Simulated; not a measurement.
What DFT gives for MoF3

```
CELL_PARAMETERS angstrom
4.07039 0.00000 0.00000
0.00000 4.07039 0.00000
0.00000 0.00000 4.07039
ATOMIC_POSITIONS crystal
Mo 0.00000 0.00000 0.00000
F 0.50000 0.00000 0.00000
F 0.00000 0.50000 0.00000
F 0.00000 0.00000 0.50000
```

Single point with r2SCAN, with U_eff = 2.7 eV on Mo d (all-electron-ortho-atomic projectors), collinear spin. Cutoff 500 eV, PAW datasets, 5×5×5 Γ-centred k mesh, fermi-dirac filling (width 0.1 eV).

Magnetic state (reached from a saved solution, and it need not be the lowest): Mo1 up.

(1) How large are the moments?

(2) How is the charge shared?

(3) What does the stress say?

(4) Is there a gap, and of what kind?

(5) Which orbitals make up the band edges?

Origin: a known structure type with other elements, at an estimated volume, so it need not be a known compound. Caveats: the mesh misses a band edge that the path finds.

Answers

(1) Mo1 +2.63 μB of spin moment in Bader basins; net size 3.00 μB a cell.

(2) Bader charges in e: Mo +2.25, F -0.75. In the mean Mo gives up most and F takes most.

(3) The pressure is 4.3 GPa (compression positive), so with the atoms held at these fractions the cell would first expand.

(4) The gap is 2.73 eV, indirect or between spins (the least direct gap found is 3.62 eV).

(5) Within 0.7 eV of the edges, the states project mainly on Mo d (64 %) and F p (32 %) below the gap and on Mo d (82 %) above it.

Timing: the run behind this (4 atoms in its input) took 30 s on one thread (processor not recorded). The program was a development build.
